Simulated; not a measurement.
BiTeI as a Janus 1T monolayer at its r2SCAN geometry, run at 2 levels of theory. Non-magnetic throughout. Whether this structure exists isn't addressed.

The PBE+SOC input:
```yaml
crystal:
  lattice:
    - [4.4018411075, 0.0, 0.0]
    - [-2.2009205537, 3.8121062225, 0.0]
    - [0.0, 0.0, 30.7952756536]
  atoms:
    - { symbol: Bi, position: [0.0, 0.0, 0.2962930832] }
    - { symbol: Te, position: [0.3333333333, 0.6666666667, 0.3512277704] }
    - { symbol: I, position: [0.6666666667, 0.3333333333, 0.2292370071] }
  periodic: [true, true, false]
kpoints:
  mp_grid: { grid: [6, 6, 1] }
  band_path:
    path:
      - [0.0, 0.0, 0.0]
      - [0.5, 0.0, 0.0]
      - [0.3333333333, 0.3333333333, 0.0]
      - [-0.09375, 0.1875, 0.0]
      - [0.05, 0.0, 0.0]
    npoints: 1
hamiltonian:
  xc: pbe
scf:
  occupations: { method: fixed }
  n_extra_bands: 8
magnetization:
  noncollinear: true
  spin_orbit: true
output:
  forces: true
  stress: true
  eigenvalues: true
```

Main results, then, where recorded, the levels near the gap in eV from the Fermi energy (columns number the bands from 0), one row a point of the path (Γ, M, K, K–Γ (0.72), Γ–M (0.10)):
```
Crystal: 3 atoms, lattice volume = 516.754 Å³
Symmetry: 6 space group operations + 6 with time reversal
Magnetic group: BNS 156.50 (UNI 1280)
```
```
Basis set: ecut = 420 eV, 10189 PW (Γ)
k-points: 7 of 36 (time reversal used)
SCF 1 converged in 9 iterations: F = -26937.956041 eV  dr2 = 3.56e-8
Free energy (F): -26937.956041 eV
Fermi energy:    -5.698309 eV
--- Forces (eV/Å), atoms counted from 1 ---
  atom   1  Bi      0.00000      0.00000    -0.09876
  atom   2  Te      0.00000      0.00000      0.24304
  atom   3  I       0.00000      0.00000    -0.14428
--- 2D stress c σ (N/m, compression-positive) ---
        0.634163       0.000000       0.000000
        0.000000       0.634163       0.000000
        0.000000       0.000000       0.000000
  P = ½ c Tr σ = 0.6342 N/m
```
```tsv
band_38	band_39	band_40	band_41	band_42	band_43	band_44	band_45	band_46	band_47	band_48	band_49	band_50	band_51	band_52	band_53
-1.289	-1.289	-0.994	-0.994	-0.676	-0.676	-0.319	-0.319	-0.187	-0.187	0.715	0.715	2.236	2.236	2.792	2.792
-2.909	-2.909	-2.027	-2.027	-1.597	-1.597	-0.871	-0.871	-0.534	-0.534	1.851	1.851	3.203	3.203	3.523	3.523
-3.359	-3.143	-3.060	-2.873	-1.312	-1.224	-1.145	-1.047	-0.519	-0.508	2.258	2.571	3.182	3.659	3.833	3.849
-2.273	-1.968	-1.565	-1.270	-0.871	-0.834	-0.759	-0.607	-0.068	0.039	1.187	1.533	2.595	2.780	3.023	3.074
-1.547	-1.267	-1.055	-1.003	-0.763	-0.699	-0.426	-0.330	-0.174	-0.086	0.704	0.942	2.262	2.345	2.788	2.795
```

The PBE+SOC gap is indirect, 0.67 eV (K–Γ (0.72 of the way from K) to Γ–M (0.10 of the way from Γ)), below the direct gap of 0.79 eV at Γ–M (0.10 of the way from Γ).

PBE0. Against the first input these blocks differ (the band path and keys that only write files left aside):
```yaml
hamiltonian:
  xc: pbe0
scf:
  occupations: { method: fixed }
  n_extra_bands: 4
```
(magnetization left out)

```
Basis set: ecut = 420 eV, 10189 PW (Γ)
k-points: 7 of 36 (time reversal used)
SCF 1 stopped early in 5 iterations: F = -26890.521172 eV  dr2 = 2.14e-5
Exchange kernel: α = 0.2500, full range, Wigner–Seitz truncation, v(0) = 24047.2561 eV·Å³, q-mesh 6×6×1
SCF 2 stopped early in 7 iterations: F = -26898.465330 eV  dr2 = 3.58e-6
hybrid outer 1: dexx = +1.457e-2 eV, tail = 8.13e-5 eV
SCF 3 converged in 8 iterations: F = -26898.465111 eV  dr2 = 3.42e-10
hybrid outer 2: dexx = +1.408e-6 eV, tail = 2.61e-8 eV, Δε = 4.42e-3 eV, ΔF = 1.44e-2 eV/Å
SCF 4 converged in 2 iterations: F = -26898.465111 eV  dr2 = 1.94e-10
hybrid outer 3: dexx = +5.396e-10 eV, tail = 4.20e-10 eV, Δε = 3.24e-5 eV, ΔF = 3.87e-4 eV/Å
Free energy (F): -26898.465111 eV
Fermi energy:    -6.645462 eV
--- Forces (eV/Å), atoms counted from 1 ---
  atom   1  Bi      0.00000      0.00000      0.03332
  atom   2  Te      0.00000      0.00000    -0.13684
  atom   3  I       0.00000      0.00000      0.10347
--- 2D stress c σ (N/m, compression-positive) ---
       -0.415388       0.000000       0.000000
        0.000000      -0.415388       0.000000
        0.000000       0.000000       0.000000
  P = ½ c Tr σ = -0.4154 N/m
```
```tsv
band_19	band_20	band_21	band_22	band_23	band_24	band_25	band_26
-1.236	-1.236	-0.499	-0.499	-0.417	2.724	3.460	3.460
-2.736	-2.561	-1.432	-0.860	-0.848	3.563	4.551	4.731
-3.389	-3.341	-1.328	-1.181	-0.536	4.256	4.753	5.088
-2.050	-1.647	-0.965	-0.707	0.045	3.292	3.698	4.085
-1.387	-1.290	-0.672	-0.497	-0.228	2.839	3.464	3.505
```

The PBE0 gap is indirect, 2.68 eV (K–Γ (0.72 of the way from K) to Γ), below the direct gap of 3.07 eV at Γ–M (0.10 of the way from Γ). The mean stress, -0.4 N/m, is small, and the program warns that its thresholds are loose for a hybrid's stress.

Totals of different functionals, or with and without spin-orbit coupling, can't be compared.

Only the levels marked +SOC include spin-orbit coupling.

The meshes of the hybrids are coarse, so their gaps aren't converged to the digits shown.

Timing: 5 timed runs behind this (inputs of 3 atoms) took 8.1 s to 6 min of wall time each (median 29 s), on 4 threads of AMD EPYC 7R43 (Zen 3). For example: PBE band structure, 8.1 s; PBE relaxation, 18 s; r2SCAN relaxation, 42 s; PBE0 single point, 6 min. Launch command: `dft run input.yaml --threads 4 --pin off --max-ram 5529MiB --backend cpu --events-out ev --progress --plain --runs-dir out`. This isn't a like-for-like benchmark. The hosts were shared, and the program was a development build.
